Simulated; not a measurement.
Level of theory: DFT PBE, scalar-relativistic, plane waves, PAW. All cells share a 420 eV cutoff and Γ-centred k meshes spaced at most about 0.3 Å⁻¹ (about 0.25 or finer for metals, 2π included). No spin polarisation in the final relaxations.

All energies are static (0 K, no zero-point motion).

Compare these two cells of SiIrRu3, each relaxed at this level.

A. Space group Pm-3m (No. 221), cubic, a = 4.298 Å. Si has 6 Ru at 2.15 Å; Ru has 2 Si at 2.15 Å, 4 Ir at 3.04 Å and 8 Ru at 3.04 Å; Ir is surrounded by 12 Ru at 3.04 Å.

B. Space group P4mm (No. 99), tetragonal, a = 3.823 Å, c = 5.614 Å. Around Si lie 1 Ru at 2.30 Å and 4 Ru at 2.50 Å; Ru on a site of symmetry 4mm has 1 Si at 2.30 Å, 4 Ru at 2.56 Å and 4 Ir at 2.70 Å; Ru on a site of symmetry 2mm has 2 Si at 2.50 Å, 6 Ru at 2.56–2.70 Å and 2 Ir at 2.61 Å; around Ir lie 8 Ru at 2.61–2.70 Å.

Question: Which is lower in energy, and by how much?

Answer: B is lower, by 0.69 eV/atom. A has the antiperovskite type, space group Pm-3m (No. 221), 15.9 Å³/atom and no gap on its mesh; B has space group P4mm (No. 99), 16.4 Å³/atom and no gap. Counting Ir or Ru atoms around Si (for each partner element, those within 1.25 times its shortest distance or 1.15 times the sum of covalent radii, where it is the nearest in units of that sum or under 1.3), A has Si 6 and B has Si 5. The lower one is the more open, so pressure narrows the difference. Even the lower one lies +0.30 eV/atom against the reference forms of the elements (uncorrected), so neither is stable at this level. Both come from invented guesses.

Spin–orbit coupling, which can matter for Ir, is left out. A magnetic state wasn't ruled out in cells without spin, among them Pm-3m. Cells relaxed within their symmetry can be saddle points.

Run times: of two of the runs behind this (PBE cell relaxation; inputs of 5 atoms), the shorter took 28 s of wall time and the longer 2 min, on one thread of Intel Xeon Platinum 8488C (Sapphire Rapids). Launch command: `dft run input.yaml --threads 1 --pin off --max-ram 2560MiB --backend cpu --events-out ev --progress --plain --runs-dir out`. The hosts were shared, so the times are rough. The program was a development build.
